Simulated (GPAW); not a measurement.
Crystal: RhO2.

```
Rh O
1.0
     0.00000    2.39676    2.39676
     2.39676    0.00000    2.39676
     2.39676    2.39676    0.00000
Rh O
1 2
Direct
  0.00000 0.00000 0.00000
  0.25000 0.25000 0.25000
  0.75000 0.75000 0.75000
```

The cell comes from a database or a generator and needn't be the stable form of this composition.

* Program: GPAW 26.7.0
* Task: relaxation of cell and atoms
* Functional: RPBE
* Potentials or basis: the program's PAW data sets (release 1.2.1) made for this functional
* Cutoff: 800 eV
* Basis: pw
* k mesh: 10 × 10 × 10
* Occupations: fermi-dirac, width 0.05 eV
* Spin: no spin polarisation

At the start: pressure 33.0 GPa; volume 9.18 Å³/atom.

How do energy, volume and symmetry change on relaxing?

Over 4 steps the energy falls by 100.7 meV/atom and the volume is 10.24 Å³/atom (+11.6 %); space group Fm-3m (No. 225, to 0.05 Å).

Step by step:
```
step  energy change (eV)  largest force (eV/Å)  pressure (GPa)  volume (Å³)
   1              0.0000                0.0000           33.00        27.54
   2             -0.1330                0.0000           23.39        28.29
   3             -0.2988                0.0000            2.67        30.41
   4             -0.3020                0.0000            0.29        30.72
```

Final structure:
```
Rh O
1.0
     0.00000    2.48583    2.48583
     2.48583    0.00000    2.48583
     2.48583    2.48583    0.00000
Rh O
1 2
Direct
  0.00000 0.00000 0.00000
  0.25000 0.25000 0.25000
  0.75000 0.75000 0.75000
```

Caveat: the real-space grid changes only in steps as the cell moves; an odd number of electrons without spin polarisation forces a metal; a magnetic or distorted state may lie lower.

Cost: the RPBE cell relaxation behind this (3 atoms in its input) took 2.3 min (wall time) on one thread of Arm Neoverse V2. The host was shared with other jobs, which can slow a run.
